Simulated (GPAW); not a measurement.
Runs of GPAW 26.7.0 on NdN. It takes space group Fm-3m (No. 225, cubic). The conventional cell has a = 5.132 Å, b = 5.132 Å, c = 5.132 Å, α = 90.00°, β = 90.00°, γ = 90.00°. Around Nd (site symmetry m-3m) lie 6 N at 2.57 Å. N (site symmetry m-3m) has 6 Nd at 2.57 Å as nearest neighbours. The cell comes from a database or a generator and needn't be the stable form of this composition.

```tsv
task	level	potentials or basis	spin	U	k mesh	cutoff (eV)	smearing	maxiter	start of the occupation matrix	convergence	band path	band points	gap on the mesh (eV)	pressure (GPa)	moment (μB)
single point from a typed occupation	r2SCAN+U	GPAW PAW data sets (gpaw-data 1.2.1), pw	collinear, ferromagnetic start	Nd f U = 7 eV	6 × 6 × 6	600	gaussian 0.05 eV	120	atoms	density=0.0001 energy=1e-05	-	-	0.07	(a)	3.00
single point from a typed occupation	LDA+U	the program's PAW data sets (release 1.2.1) made for this functional, pw	off	Nd f U = 4 eV	6 × 6 × 6	600	gaussian 0.05 eV	120	atoms	density=0.0001 energy=1e-05	-	-	none	-20.6	-
band structure	r2SCAN	GPAW PAW data sets (gpaw-data 1.2.1), pw	collinear, ferromagnetic start	-	7 × 7 × 7	800	fermi-dirac 0.05 eV	150	-	-	GXWKGLUWLK,UX	60	-	-5.8	3.00
band structure	LDA	the program's PAW data sets (release 1.2.1) made for this functional, pw	collinear, ferromagnetic start	-	7 × 7 × 7	800	fermi-dirac 0.05 eV	150	-	-	GXWKGLUWLK,UX	60	-	-14.3	(b)
single point from a typed occupation	LDA+U	the program's PAW data sets (release 1.2.1) made for this functional, pw	collinear, ferromagnetic start	Nd f U = 4 eV	6 × 6 × 6	600	gaussian 0.05 eV	120	atoms	density=0.0001 energy=1e-05	-	-	none	-11.6	3.00
```

Alike in all rows: cell as given.

Task: Estimate the missing entries.

Result: (a) -2.6; (b) 2.99.

Caveats: one-centre terms of the f shell are cut off; the magnetic or orbital state may not be the lowest (some runs); spin-orbit coupling is left out, which moves the levels of the heavy elements (some runs); the cutoff is short for stress and forces, so pressures can be off by a GPa or more (some runs); the PAW data sets were made with another functional, which shifts forces and pressure a little (some runs); without U or exact exchange the f levels are misplaced, which can close gaps and shift moments and volumes (some runs); U without spin polarisation on a metal has little footing (some runs).

A k mesh can miss the band edges, and the runs leave out spin-orbit coupling on Nd.

A gap of «none» marks a metal or a gap under the smearing width.

Runs at the PBE level aren't shown here.

Time and hardware: 5 timed runs behind this (inputs of 2 atoms) took 13 s to 4.4 min of wall time each (median 58 s), on one thread of Arm Neoverse V2 or Intel Xeon 6975P-C (Granite Rapids). Of these: LDA band structure, 90 s; r2SCAN band structure, 4.4 min. This isn't a like-for-like benchmark. The hosts were shared, so the times are rough.
